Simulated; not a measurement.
# AlN (P6_3mc): the host for defect calculations, part 2 of 3

Aim: the runs on the perfect crystal AlN (P6_3mc) that a defect calculation needs first.

Plane-wave PAW DFT, r2SCAN; relaxation of the defect-free supercell in its symmetry; PAW set soft_1 (the session's first sound run).

So far: The structure; Defect free supercell relaxed in its symmetry.

## (3) Defect free supercell relaxed from displaced atoms

This step: plane-wave PAW DFT, r2SCAN; relaxation of the defect-free supercell from random displacements, a test of the host's stability; PAW set soft_1.

pristine.rattled/input.yaml

```yaml
crystal:
  lattice:
    - [9.3195655359, 8.6e-08, 0.0]
    - [-4.6597828424, 8.0709804634, 0.0]
    - [0.0, 0.0, 9.956477719]
  atoms:
    - { symbol: Al, position: [0.2222222222, 0.1111111111, 0.2496016674] }
    - { symbol: Al, position: [0.1111111111, 0.2222222222, 0.4996016674] }
    - { symbol: "N", position: [0.2222222222, 0.1111111111, 0.4403983326] }
    - { symbol: "N", position: [0.1111111111, 0.2222222222, 0.1903983326] }
    - { symbol: Al, position: [0.2222222222, 0.1111111111, 0.7496016674] }
    - { symbol: Al, position: [0.1111111111, 0.2222222222, 0.9996016674] }
    - { symbol: "N", position: [0.2222222222, 0.1111111111, 0.9403983326] }
    - { symbol: "N", position: [0.1111111111, 0.2222222222, 0.6903983326] }
    - { symbol: Al, position: [0.2222222222, 0.4444444444, 0.2496016674] }
    - { symbol: Al, position: [0.1111111111, 0.5555555556, 0.4996016674] }
    - { symbol: "N", position: [0.2222222222, 0.4444444444, 0.4403983326] }
    - { symbol: "N", position: [0.1111111111, 0.5555555556, 0.1903983326] }
    - { symbol: Al, position: [0.2222222222, 0.4444444444, 0.7496016674] }
    - { symbol: Al, position: [0.1111111111, 0.5555555556, 0.9996016674] }
    - { symbol: "N", position: [0.2222222222, 0.4444444444, 0.9403983326] }
    - { symbol: "N", position: [0.1111111111, 0.5555555556, 0.6903983326] }
    - { symbol: Al, position: [0.2222222222, 0.7777777778, 0.2496016674] }
    - { symbol: Al, position: [0.1111111111, 0.8888888889, 0.4996016674] }
    - { symbol: "N", position: [0.2222222222, 0.7777777778, 0.4403983326] }
    - { symbol: "N", position: [0.1111111111, 0.8888888889, 0.1903983326] }
    - { symbol: Al, position: [0.2222222222, 0.7777777778, 0.7496016674] }
    - { symbol: Al, position: [0.1111111111, 0.8888888889, 0.9996016674] }
    - { symbol: "N", position: [0.2222222222, 0.7777777778, 0.9403983326] }
    - { symbol: "N", position: [0.1111111111, 0.8888888889, 0.6903983326] }
    - { symbol: Al, position: [0.5555555556, 0.1111111111, 0.2496016674] }
    - { symbol: Al, position: [0.4444444444, 0.2222222222, 0.4996016674] }
    - { symbol: "N", position: [0.5555555556, 0.1111111111, 0.4403983326] }
    - { symbol: "N", position: [0.4444444444, 0.2222222222, 0.1903983326] }
    - { symbol: Al, position: [0.5555555556, 0.1111111111, 0.7496016674] }
    - { symbol: Al, position: [0.4444444444, 0.2222222222, 0.9996016674] }
    - { symbol: "N", position: [0.5555555556, 0.1111111111, 0.9403983326] }
    - { symbol: "N", position: [0.4444444444, 0.2222222222, 0.6903983326] }
    - { symbol: Al, position: [0.5555555556, 0.4444444444, 0.2496016674] }
    - { symbol: Al, position: [0.4444444444, 0.5555555556, 0.4996016674] }
    - { symbol: "N", position: [0.5555555556, 0.4444444444, 0.4403983326] }
    - { symbol: "N", position: [0.4444444444, 0.5555555556, 0.1903983326] }
    - { symbol: Al, position: [0.5555555556, 0.4444444444, 0.7496016674] }
    - { symbol: Al, position: [0.4444444444, 0.5555555556, 0.9996016674] }
    - { symbol: "N", position: [0.5555555556, 0.4444444444, 0.9403983326] }
    - { symbol: "N", position: [0.4444444444, 0.5555555556, 0.6903983326] }
    - { symbol: Al, position: [0.5555555556, 0.7777777778, 0.2496016674] }
    - { symbol: Al, position: [0.4444444444, 0.8888888889, 0.4996016674] }
    - { symbol: "N", position: [0.5555555556, 0.7777777778, 0.4403983326] }
    - { symbol: "N", position: [0.4444444444, 0.8888888889, 0.1903983326] }
    - { symbol: Al, position: [0.5555555556, 0.7777777778, 0.7496016674] }
    - { symbol: Al, position: [0.4444444444, 0.8888888889, 0.9996016674] }
    - { symbol: "N", position: [0.5555555556, 0.7777777778, 0.9403983326] }
    - { symbol: "N", position: [0.4444444444, 0.8888888889, 0.6903983326] }
    - { symbol: Al, position: [0.8888888889, 0.1111111111, 0.2496016674] }
    - { symbol: Al, position: [0.7777777778, 0.2222222222, 0.4996016674] }
    - { symbol: "N", position: [0.8888888889, 0.1111111111, 0.4403983326] }
    - { symbol: "N", position: [0.7777777778, 0.2222222222, 0.1903983326] }
    - { symbol: Al, position: [0.8888888889, 0.1111111111, 0.7496016674] }
    - { symbol: Al, position: [0.7777777778, 0.2222222222, 0.9996016674] }
    - { symbol: "N", position: [0.8888888889, 0.1111111111, 0.9403983326] }
    - { symbol: "N", position: [0.7777777778, 0.2222222222, 0.6903983326] }
    - { symbol: Al, position: [0.8888888889, 0.4444444444, 0.2496016674] }
    - { symbol: Al, position: [0.7777777778, 0.5555555556, 0.4996016674] }
    - { symbol: "N", position: [0.8888888889, 0.4444444444, 0.4403983326] }
    - { symbol: "N", position: [0.7777777778, 0.5555555556, 0.1903983326] }
    - { symbol: Al, position: [0.8888888889, 0.4444444444, 0.7496016674] }
    - { symbol: Al, position: [0.7777777778, 0.5555555556, 0.9996016674] }
    - { symbol: "N", position: [0.8888888889, 0.4444444444, 0.9403983326] }
    - { symbol: "N", position: [0.7777777778, 0.5555555556, 0.6903983326] }
    - { symbol: Al, position: [0.8888888889, 0.7777777778, 0.2496016674] }
    - { symbol: Al, position: [0.7777777778, 0.8888888889, 0.4996016674] }
    - { symbol: "N", position: [0.8888888889, 0.7777777778, 0.4403983326] }
    - { symbol: "N", position: [0.7777777778, 0.8888888889, 0.1903983326] }
    - { symbol: Al, position: [0.8888888889, 0.7777777778, 0.7496016674] }
    - { symbol: Al, position: [0.7777777778, 0.8888888889, 0.9996016674] }
    - { symbol: "N", position: [0.8888888889, 0.7777777778, 0.9403983326] }
    - { symbol: "N", position: [0.7777777778, 0.8888888889, 0.6903983326] }
basis:
  ecutwfc: 500
  xc_grid: 2
hamiltonian:
  xc: r2scan
  pseudopotentials: { kind: paw, paw: { folder: soft_1 } }
kpoints:
  mp_grid: { grid: [1, 1, 1] }
scf:
  occupations: { method: fermi_dirac, width: 0.01 }
  max_iter: 100
  lower_state_search: "off"
output:
  forces: true
relax:
  f_tol: 0.015
  max_steps: 120
  random_displacement: { amplitude: 0.06, seed: 8947 }
checkpoint:
  write: "../pristine.rattled.run"
  compress: false
  write_wavefunctions: false
  write_every: 100000
```

Run with:

```bash
> dft run input.yaml --threads 8 --pin off --max-ram 18841MiB --backend cpu --events-out ev --progress --plain --runs-dir out
```

Numbers of over 12 decimals in the logs are rounded to 6 here.

What it wrote:

```text
[...]
Crystal: 72 atoms, lattice volume = 748.907 Å³
Basis set: ecut = 500 eV, 18913 PW (Γ), exchange–correlation on 144×144×150 points (8 copies of the dense FFT grid, shifted against one another)
Bands: 216, of which v1, the nominal top of the filled ones, is band 144 counted from 1 (143 counted from 0)
Symmetry: 1 space group operations
k-points: 1
[...]
SCF iter   1: F=-33344.608536 eV  HF=-33458.967686 eV  |F-HF|=1.14e2  |Δ(HF+E_count)|=         —  Δρ=1.38e-1  dr2=1.75e2  dr2_τ=2.03e1  ethr=3.10e-3  ⟨swp⟩=6.0  Hψ=860  notcnv=0  defer=41
[...]
SCF iter   8: F=-33419.820235 eV  HF=-33419.820237 eV  |F-HF|=2.23e-6  |Δ(HF+E_count)|=   1.51e-6  Δρ=2.13e-5  dr2=3.16e-6  dr2_τ=4.78e-7  ethr=1.95e-9  ⟨swp⟩=4.0  Hψ=470  notcnv=0
SCF 1 converged in 8 iterations: F = -33419.820235 eV  dr2 = 3.16e-6
[...]
relax step   1: F+E_penalty+E_count = -33419.82023515 eV  Δ(F+E_penalty+E_count) = +0.000e0 eV  max|allowed force component| = 2.592e0 eV/Å  Δτ_max = 0.0000 Å  (8 SCF iters, dr2 threshold 5.63e-6 eV, accepted)
[...]
relax step   2: F+E_penalty+E_count = -33421.72605769 eV  Δ(F+E_penalty+E_count) = -1.906e0 eV  max|allowed force component| = 1.282e0 eV/Å  Δτ_max = 0.0556 Å  (6 SCF iters, dr2 threshold 1.00e-4 eV, accepted)
relax step   3: F+E_penalty+E_count = -33422.47661716 eV  Δ(F+E_penalty+E_count) = -7.506e-1 eV  max|allowed force component| = 1.914e-2 eV/Å  Δτ_max = 0.0428 Å  (6 SCF iters, dr2 threshold 1.00e-4 eV, accepted)
relax step   4: F+E_penalty+E_count = -33422.47661778 eV  Δ(F+E_penalty+E_count) = -6.270e-7 eV  max|allowed force component| = 1.922e-2 eV/Å  Δτ_max = 0.0000 Å  (3 SCF iters, accepted)
relax step   5: F+E_penalty+E_count = -33422.47673793 eV  Δ(F+E_penalty+E_count) = -1.201e-4 eV  max|allowed force component| = 1.791e-3 eV/Å  Δτ_max = 0.0012 Å  (4 SCF iters, accepted)
SCF iter   1: F=-33422.476739 eV  HF=-33422.476739 eV  |F-HF|=2.12e-7  |Δ(HF+E_count)|=         —  Δρ=9.16e-6  dr2=5.82e-7  dr2_τ=7.11e-7  ethr=1.78e-9  ⟨swp⟩=3.0  Hψ=355  notcnv=0  defer=13
[...]
SCF iter   3: F=-33422.476739 eV  HF=-33422.476739 eV  |F-HF|=7.87e-9  |Δ(HF+E_count)|=   7.28e-9  Δρ=1.62e-6  dr2=2.70e-8  dr2_τ=2.48e-9  ethr=3.47e-11  ⟨swp⟩=3.0  Hψ=458  notcnv=0
SCF 6 converged in 3 iterations: F = -33422.476739 eV  dr2 = 2.70e-8
relax step   6: F+E_penalty+E_count = -33422.47673940 eV  Δ(F+E_penalty+E_count) = -1.477e-6 eV  max|allowed force component| = 5.419e-4 eV/Å  Δτ_max = 0.0001 Å  (3 SCF iters, accepted)
[...]
SCF iter   2: F=-33422.476739 eV  HF=-33422.476739 eV  |F-HF|=3.16e-9  |Δ(HF+E_count)|=   1.85e-9  Δρ=8.83e-7  dr2=1.07e-8  dr2_τ=1.98e-10  ethr=9.37e-12  ⟨swp⟩=2.0  Hψ=364  notcnv=0
SCF 7 converged in 2 iterations: F = -33422.476739 eV  dr2 = 1.07e-8
SCF converged after 2 iterations
Free energy (F): -33422.476739 eV
[...]
Internal energy: -33422.476739 eV  (E = F + TS)
E sigma→0 (E₀):  -33422.476739 eV
Fermi energy:    9.409878 eV
[...]
--- Forces (eV/Å), atoms counted from 1 ---
  atom   1  Al    -0.00004466    -0.00014057    -0.00039845
  atom   2  Al     0.00015471    -0.00014828     0.00036227
  atom   3  N      0.00013534    -0.00013281     0.00001756
  atom   4  N      0.00003236    -0.00015359     0.00021449
  atom   5  Al    -0.00002037    -0.00014813    -0.00052391
  atom   6  Al    -0.00002525    -0.00013021     0.00051432
  atom   7  N      0.00010006    -0.00017355     0.00006752
  atom   8  N      0.00007251    -0.00016789     0.00016969
  atom   9  Al     0.00005180    -0.00020028    -0.00042775
  atom  10  Al     0.00017269    -0.00005910     0.00026768
  atom  11  N      0.00010518    -0.00006291    -0.00008572
  atom  12  N      0.00003646    -0.00010184     0.00012705
  atom  13  Al     0.00013173    -0.00021074    -0.00045476
  atom  14  Al     0.00004108    -0.00022427     0.00050529
  atom  15  N      0.00010372    -0.00003975    -0.00002624
  atom  16  N      0.00005394    -0.00011083     0.00018090
  atom  17  Al    -0.00009075    -0.00016218    -0.00035841
  atom  18  Al     0.00007567    -0.00004150     0.00035204
  atom  19  N      0.00012635    -0.00007705    -0.00008939
  atom  20  N      0.00010333    -0.00015857     0.00011470
  atom  21  Al     0.00001510    -0.00005876    -0.00053267
  atom  22  Al    -0.00003898    -0.00008464     0.00053509
  atom  23  N      0.00015068    -0.00012247    -0.00001902
  atom  24  N      0.00008577    -0.00008709     0.00015014
  atom  25  Al     0.00012769    -0.00005998    -0.00038260
  atom  26  Al    -0.00006967    -0.00006351     0.00037847
  atom  27  N      0.00010544    -0.00015222    -0.00008916
  atom  28  N      0.00013205    -0.00015411     0.00018715
  atom  29  Al     0.00009674    -0.00006832    -0.00044089
  atom  30  Al     0.00013151    -0.00012368     0.00040738
  atom  31  N      0.00003013    -0.00017344    -0.00005918
  atom  32  N      0.00013732    -0.00011513     0.00015513
  atom  33  Al     0.00013905    -0.00004772    -0.00034545
  atom  34  Al     0.00012789    -0.00016946     0.00042298
  atom  35  N      0.00002732    -0.00012466    -0.00004767
  atom  36  N      0.00004210    -0.00007756     0.00015504
  atom  37  Al     0.00016922    -0.00005569    -0.00046476
  atom  38  Al     0.00002188    -0.00009205     0.00040537
  atom  39  N      0.00005765    -0.00010179    -0.00003413
  atom  40  N      0.00015456    -0.00004881     0.00016044
[...]
atom  61  Al     0.00004648    -0.00010692    -0.00042549
  atom  62  Al     0.00016121    -0.00007388     0.00053263
  atom  63  N      0.00011145    -0.00006997    -0.00002398
  atom  64  N      0.00005902    -0.00013665     0.00011014
  atom  65  Al     0.00011080    -0.00010840    -0.00040666
  atom  66  Al     0.00019357    -0.00009124     0.00039618
  atom  67  N      0.00008142    -0.00011415    -0.00001182
  atom  68  N      0.00008402    -0.00007292     0.00010469
  atom  69  Al     0.00005428    -0.00007715    -0.00050060
  atom  70  Al     0.00010580     0.00002954     0.00047652
  atom  71  N      0.00005779    -0.00009488    -0.00006124
  atom  72  N      0.00011458    -0.00013774     0.00008736
  max |Σ_I F_I| component: 7.90e-3 eV/Å
--- Relaxed structure (6 steps of the walk, 6 accepted, 0 SCFs on fresh bases) ---
  F+E_penalty+E_count = -33422.47673940 eV   max|allowed force component| = 5.419e-4 eV/Å
  atoms:
    - { symbol: Al, position: [0.222116, 0.111698, 0.249604] }
    - { symbol: Al, position: [0.111005, 0.222810, 0.499586] }
    - { symbol: N, position: [0.222116, 0.111698, 0.440932] }
    - { symbol: N, position: [0.111006, 0.222808, 0.190926] }
    - { symbol: Al, position: [0.222116, 0.111697, 0.749604] }
    - { symbol: Al, position: [0.111006, 0.222810, 0.999584] }
    - { symbol: N, position: [0.222117, 0.111698, 0.940932] }
    - { symbol: N, position: [0.111005, 0.222808, 0.690927] }
    - { symbol: Al, position: [0.222116, 0.445031, 0.249604] }
    - { symbol: Al, position: [0.111004, 0.556143, 0.499586] }
    - { symbol: N, position: [0.222116, 0.445031, 0.440933] }
    - { symbol: N, position: [0.111005, 0.556141, 0.190927] }
    - { symbol: Al, position: [0.222115, 0.445031, 0.749604] }
    - { symbol: Al, position: [0.111006, 0.556144, 0.999585] }
    - { symbol: N, position: [0.222116, 0.445031, 0.940932] }
    - { symbol: N, position: [0.111004, 0.556141, 0.690927] }
    - { symbol: Al, position: [0.222117, 0.778364, 0.249604] }
    - { symbol: Al, position: [0.111005, 0.889476, 0.499585] }
    - { symbol: N, position: [0.222116, 0.778364, 0.440933] }
    - { symbol: N, position: [0.111006, 0.889475, 0.190926] }
    - { symbol: Al, position: [0.222116, 0.778364, 0.749604] }
    - { symbol: Al, position: [0.111006, 0.889477, 0.999584] }
    - { symbol: N, position: [0.222116, 0.778365, 0.940932] }
    - { symbol: N, position: [0.111005, 0.889474, 0.690927] }
    - { symbol: Al, position: [0.555449, 0.111697, 0.249603] }
    - { symbol: Al, position: [0.444339, 0.222810, 0.499585] }
    - { symbol: N, position: [0.555449, 0.111698, 0.440932] }
    - { symbol: N, position: [0.444338, 0.222808, 0.190926] }
    - { symbol: Al, position: [0.555448, 0.111697, 0.749604] }
    - { symbol: Al, position: [0.444338, 0.222810, 0.999585] }
    - { symbol: N, position: [0.555450, 0.111698, 0.940933] }
    - { symbol: N, position: [0.444338, 0.222807, 0.690926] }
    - { symbol: Al, position: [0.555449, 0.445030, 0.249604] }
    - { symbol: Al, position: [0.444338, 0.556143, 0.499585] }
    - { symbol: N, position: [0.555449, 0.445031, 0.440933] }
    - { symbol: N, position: [0.444339, 0.556141, 0.190927] }
    - { symbol: Al, position: [0.555448, 0.445030, 0.749604] }
    - { symbol: Al, position: [0.444339, 0.556143, 0.999585] }
    - { symbol: N, position: [0.555449, 0.445031, 0.940932] }
    - { symbol: N, position: [0.444337, 0.556140, 0.690926] }
    - { symbol: Al, position: [0.555449, 0.778364, 0.249604] }
    - { symbol: Al, position: [0.444339, 0.889477, 0.499586] }
    - { symbol: N, position: [0.555449, 0.778365, 0.440934] }
    - { symbol: N, position: [0.444338, 0.889474, 0.190926] }
    - { symbol: Al, position: [0.555448, 0.778363, 0.749604] }
    - { symbol: Al, position: [0.444338, 0.889476, 0.999585] }
    - { symbol: N, position: [0.555450, 0.778364, 0.940933] }
    - { symbol: N, position: [0.444338, 0.889474, 0.690927] }
    - { symbol: Al, position: [0.888782, 0.111697, 0.249604] }
    - { symbol: Al, position: [0.777671, 0.222810, 0.499586] }
    - { symbol: N, position: [0.888783, 0.111698, 0.440933] }
    - { symbol: N, position: [0.777672, 0.222808, 0.190927] }
    - { symbol: Al, position: [0.888782, 0.111698, 0.749604] }
    - { symbol: Al, position: [0.777672, 0.222811, 0.999585] }
    - { symbol: N, position: [0.888783, 0.111698, 0.940932] }
    - { symbol: N, position: [0.777671, 0.222807, 0.690927] }
    - { symbol: Al, position: [0.888783, 0.445031, 0.249604] }
    - { symbol: Al, position: [0.777671, 0.556143, 0.499586] }
    - { symbol: N, position: [0.888783, 0.445031, 0.440934] }
    - { symbol: N, position: [0.777671, 0.556141, 0.190926] }
    - { symbol: Al, position: [0.888782, 0.445031, 0.749604] }
    - { symbol: Al, position: [0.777671, 0.556143, 0.999585] }
    - { symbol: N, position: [0.888783, 0.445031, 0.940932] }
    - { symbol: N, position: [0.777671, 0.556141, 0.690927] }
    - { symbol: Al, position: [0.888783, 0.778364, 0.249604] }
    - { symbol: Al, position: [0.777671, 0.889477, 0.499586] }
    - { symbol: N, position: [0.888782, 0.778364, 0.440933] }
    - { symbol: N, position: [0.777671, 0.889474, 0.190927] }
    - { symbol: Al, position: [0.888782, 0.778364, 0.749605] }
    - { symbol: Al, position: [0.777672, 0.889476, 0.999585] }
    - { symbol: N, position: [0.888783, 0.778364, 0.940933] }
    - { symbol: N, position: [0.777671, 0.889474, 0.690927] }
```

Elapsed: 19 s, on 8 threads of Arm Neoverse V2, shared host; peak memory 1.1 GiB.

Relaxation path:

```tsv
step	energy less that of the first step (eV)	largest force component (eV/Å)
1	0.0000	2.5924
2	-1.9058	1.2819
3	-2.6564	0.0191
4	-2.6564	0.0192
5	-2.6565	0.0018
6	-2.6565	0.0005
```

The relaxation ends 37 meV an atom lower than the displaced start, with a largest force component of 5.4e-4 eV/Å.

## (4) Host on a dense mesh

This step: plane-wave PAW DFT, r2SCAN; single point of the defect-free host, a test of the k-point sampling; PAW set soft_1.

System of this step: AlN (P6_3mc). Symmetry: P6_3mc, No. 186, hexagonal system. The conventional cell has a = 3.107 Å, b = 3.107 Å, c = 4.978 Å, α = 90.00°, β = 90.00°, γ = 120.00°. Al has 4 N at 1.89 to 1.90 Å nearest. Nearest to N lie 4 Al at 1.89 to 1.90 Å. Farther neighbours and most contacts between anions are not listed.

dense/input.yaml

```yaml
crystal:
  lattice:
    - [3.1065218453, 2.87e-08, 0.0]
    - [-1.5532609475, 2.6903268211, 0.0]
    - [0.0, 0.0, 4.9782388595]
  atoms:
    - { symbol: Al, position: [0.6666666667, 0.3333333333, 0.4992033348] }
    - { symbol: Al, position: [0.3333333333, 0.6666666667, 0.9992033348] }
    - { symbol: "N", position: [0.6666666667, 0.3333333333, 0.8807966652] }
    - { symbol: "N", position: [0.3333333333, 0.6666666667, 0.3807966652] }
basis:
  ecutwfc: 500
  xc_grid: 2
hamiltonian:
  xc: r2scan
  pseudopotentials: { kind: paw, paw: { folder: soft_1 } }
kpoints:
  mp_grid: { grid: [10, 10, 6] }
scf:
  occupations: { method: fermi_dirac, width: 0.01 }
  max_iter: 100
  lower_state_search: "off"
checkpoint:
  write: "../dense.run"
  compress: false
  write_wavefunctions: false
  write_every: 100000
```

What it wrote:

```text
[...]
Crystal: 4 atoms, lattice volume = 41.606 Å³
Basis set: ecut = 500 eV, 1087 PW (Γ), exchange–correlation on 48×48×80 points (8 copies of the dense FFT grid, shifted against one another)
Bands: 12, of which v1, the nominal top of the filled ones, is band 8 counted from 1 (7 counted from 0)
Symmetry: 12 space group operations
[...]
k-points: 56 of 600 (time reversal used)
[...]
SCF iter   1: F=-1852.956675 eV  HF=-1859.030775 eV  |F-HF|=6.07e0  |Δ(HF+E_count)|=         —  Δρ=1.35e-1  dr2=9.34e0  dr2_τ=1.09e0  ethr=3.10e-3  ⟨swp⟩=6.1  Hψ=4628  notcnv=0
[...]
SCF iter   7: F=-1856.972709 eV  HF=-1856.972709 eV  |F-HF|=2.22e-9  |Δ(HF+E_count)|=   5.67e-8  Δρ=2.88e-6  dr2=2.52e-9  dr2_τ=1.52e-10  ethr=4.79e-10  ⟨swp⟩=1.0  Hψ=1934  notcnv=0
SCF 1 converged in 7 iterations: F = -1856.972709 eV  dr2 = 2.52e-9
[...]
SCF converged after 7 iterations
Free energy (F): -1856.972709 eV
[...]
Internal energy: -1856.972709 eV  (E = F + TS)
E sigma→0 (E₀):  -1856.972709 eV
Fermi energy:    9.359862 eV
[...]
```

Run time: 1.4 s. Hardware: 8 threads; peak memory 0.37 GiB.

## (5) Defect free supercell at the zone centre

The supercell is run at the zone centre, to see how far that sampling misses the dense mesh.

System of this step: AlN (P6_3mc). The cell holds 72 atoms: 36 Al and 36 N. Cell: a = 9.320 Å, b = 9.320 Å, c = 9.956 Å, α = 90.0°, β = 90.0°, γ = 120.0°.

pristine.sampling_gamma/input.yaml, as its differences from pristine.rattled/input.yaml of step 3:

```diff
@@ -90,10 +90,4 @@
   lower_state_search: "off"
-output:
-  forces: true
-relax:
-  f_tol: 0.015
-  max_steps: 120
-  random_displacement: { amplitude: 0.06, seed: 8947 }
 checkpoint:
-  write: "../pristine.rattled.run"
+  write: "../pristine.sampling_gamma.run"
   compress: false
```

What it wrote:

```text
[...]
Crystal: 72 atoms, lattice volume = 748.907 Å³
Basis set: ecut = 500 eV, 18913 PW (Γ), exchange–correlation on 144×144×150 points (8 copies of the dense FFT grid, shifted against one another)
Bands: 216, of which v1, the nominal top of the filled ones, is band 144 counted from 1 (143 counted from 0)
Symmetry: 216 space group operations
[...]
k-points: 1
[...]
SCF iter   1: F=-33348.480538 eV  HF=-33460.899174 eV  |F-HF|=1.12e2  |Δ(HF+E_count)|=         —  Δρ=1.37e-1  dr2=1.73e2  dr2_τ=2.01e1  ethr=3.10e-3  ⟨swp⟩=6.0  Hψ=862  notcnv=0  defer=25
[...]
SCF iter   8: F=-33422.470111 eV  HF=-33422.470111 eV  |F-HF|=2.04e-10  |Δ(HF+E_count)|=   3.57e-9  Δρ=2.19e-7  dr2=2.50e-10  dr2_τ=1.99e-11  ethr=1.79e-11  ⟨swp⟩=1.0  Hψ=410  notcnv=0
SCF 1 converged in 8 iterations: F = -33422.470111 eV  dr2 = 2.50e-10
[...]
SCF converged after 8 iterations
Free energy (F): -33422.470111 eV
[...]
Internal energy: -33422.470111 eV  (E = F + TS)
E sigma→0 (E₀):  -33422.470111 eV
Fermi energy:    9.400592 eV
[...]
```

The job ended after 2.9 s (8 threads; peak memory 1.1 GiB).

(Continued in part 3 of 3.)

[Logs are printed without paths, hosts, clocks, repeated set-up lines and the standing remarks that a program may print on its own settings, such as how far it seeks lower states.]

[Hosts, paths, dates, database ids (printed as entryN), source tags and the programs' standing remarks are cut or masked in the printed files.]

[Runs of the host that timed out are not shown.]

[For some hosts the program warned that the k-mesh of the response run may be too coarse for force constants and the static dielectric constant; such warnings are not always shown.]
